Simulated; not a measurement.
Relaxing TaTiAlC

These are results of an electronic-structure code, DFT PBE, scalar-relativistic, plane waves, PAW, not measurements.

TaTiAlC was placed on the sites of a reported SrCuSF cell (P4/nmm, No. 129), with Ta in place of Sr, Ti in place of Cu, Al in place of S, C in place of F, at a guessed volume.

The final relaxation ran on this input, with the default PAW datasets:

```yaml
crystal:
  lattice:
    - [3.9621093605, 0.0, 0.0]
    - [0.0, 3.9621093605, 0.0]
    - [0.0, 0.0, 7.1533965577]
  atoms:
    - { symbol: Ti, position: [0.5, 0.5, 0.0] }
    - { symbol: Ti, position: [0.0, 0.0, 0.0] }
    - { symbol: Ta, position: [0.5, 0.0, 0.3617574764] }
    - { symbol: Ta, position: [0.0, 0.5, 0.6382425236] }
    - { symbol: Al, position: [0.5, 0.0, 0.7453040207] }
    - { symbol: Al, position: [0.0, 0.5, 0.2546959793] }
    - { symbol: C, position: [0.5, 0.5, 0.5] }
    - { symbol: C, position: [0.0, 0.0, 0.5] }
basis:
  ecutwfc: 420
kpoints:
  mp_grid: { grid: [10, 10, 6] }
hamiltonian:
  xc: pbe
scf:
  occupations: { method: gaussian, width: 0.1 }
output:
  forces: true
  stress: true
  eigenvalues: true
relax:
  adjacent_minimum: "off"
  f_tol: 0.01
  max_steps: 80
  cell: { stress_tol: 0.05 }
```

Launched as:

```bash
dft run input.yaml --threads 1 --pin off --max-ram 2560MiB --backend cpu --events-out ev --progress --plain --runs-dir out
```

It took 3.3 min on 1 thread of Arm Neoverse V2 (shared host), peak memory 0.58 GiB.

The program printed at the end:

```
SCF converged after 9 iterations
Free energy (F): -26439.062340 eV
Harris-Foulkes:  -26439.062340 eV  (|F-HF|=0.00e0)
Internal energy: -26439.038278 eV  (E = F + TS)
E sigma→0 (E₀):  -26439.050309 eV
Entropy (-TS):   -0.024062 eV (-3.008 meV/atom)
Fermi energy:    14.022286 eV
--- Per-component energies (eV) ---
  E_band       = -541.961700
  E_kinetic    = 1499.088210
  E_local      = -3446.009371  (includes V_loc(G=0)·N_el)
  E_nonlocal   = 121.456078
  E_hartree    = 1351.116179
  E_xc         = -808.489994
  E_vxc        = -830.473602  (∫ρ·V_xc dr)
  E_paw        = -20021.455389  (= ΣΔE_a)
  E_vpaw       = -588.255937  (= ΣTr[D̂ρ^β])
  E_aug_tail   = 0.000565  (compensation charges beyond the density's cutoff)
  E_ewald      = -5134.744558
  E_smearing   = -0.024062  (= −TS)
  E_closure    = 0.000000  (closes the sum)
  Σ components = -26439.062340   (vs F -26439.062340, Δ=0.00e0)
--- Forces (eV/Å), atoms counted from 1 ---
  atom   1  Ti     0.00000000     0.00000000     0.00000000
  atom   2  Ti     0.00000000     0.00000000     0.00000000
  atom   3  Ta     0.00000000     0.00000000    -0.00017983
  atom   4  Ta     0.00000000     0.00000000     0.00017983
  atom   5  Al     0.00000000     0.00000000    -0.00003810
  atom   6  Al     0.00000000     0.00000000     0.00003810
  atom   7  C      0.00000000     0.00000000     0.00000000
  atom   8  C      0.00000000     0.00000000     0.00000000
  max |Σ_I F_I| component: 1.73e-18 eV/Å
--- Stress (GPa, compression-positive) ---
       -0.005201       0.000000       0.000000
        0.000000      -0.005201       0.000000
        0.000000       0.000000      -0.001127
  P = ⅓ Tr σ = -0.0038 GPa (-0.038 kbar)
--- Relaxed structure (7 steps of the walk, 7 accepted, 1 SCFs on fresh bases) ---
  F+E_penalty+E_count = -26439.06234037 eV   max|allowed force component| = 1.798e-4 eV/Å   (the final SCF, on the basis selected at the relaxed cell)
  cell:  # Å, volume = 111.9903 Å³
    - [3.949748, 0.000000, 0.000000]
    - [0.000000, 3.949748, 0.000000]
    - [0.000000, 0.000000, 7.178633]
  atoms:
    - { symbol: Ti, position: [0.5, 0.5, 0.000000] }
    - { symbol: Ti, position: [0.000000, 0.000000, 0.000000] }
    - { symbol: Ta, position: [0.5, 0.000000, 0.358825] }
    - { symbol: Ta, position: [0.000000, 0.5, 0.641175] }
    - { symbol: Al, position: [0.5, 0.000000, 0.744096] }
    - { symbol: Al, position: [0.000000, 0.5, 0.255904] }
    - { symbol: C, position: [0.5, 0.5, 0.5] }
    - { symbol: C, position: [0.000000, 0.000000, 0.5] }
```

Total energies depend on the potentials used, so only differences within one code and one set of settings carry meaning.

The result has space group P4/nmm (No. 129). Ti is coordinated by 4 Al at 2.70 Å and 4 Ti at 2.79 Å (next Ta at 3.25 Å); Ta has 4 C at 2.22 Å; around Al lie 4 C at 2.64 Å, 4 Ti at 2.70 Å and 5 Ta at 2.77–2.89 Å; C is coordinated by 4 Ta at 2.22 Å, 4 Al at 2.64 Å and 4 C at 2.79 Å.

Against the elements it lies at 0.21 eV/atom. Energies over the elements count from the elements' standard structures at the same level, with no empirical corrections.

The k mesh leaves about 4 meV/atom of noise in metals. Spin–orbit coupling is left out.

A structure relaxed within its symmetry needn't be a true minimum.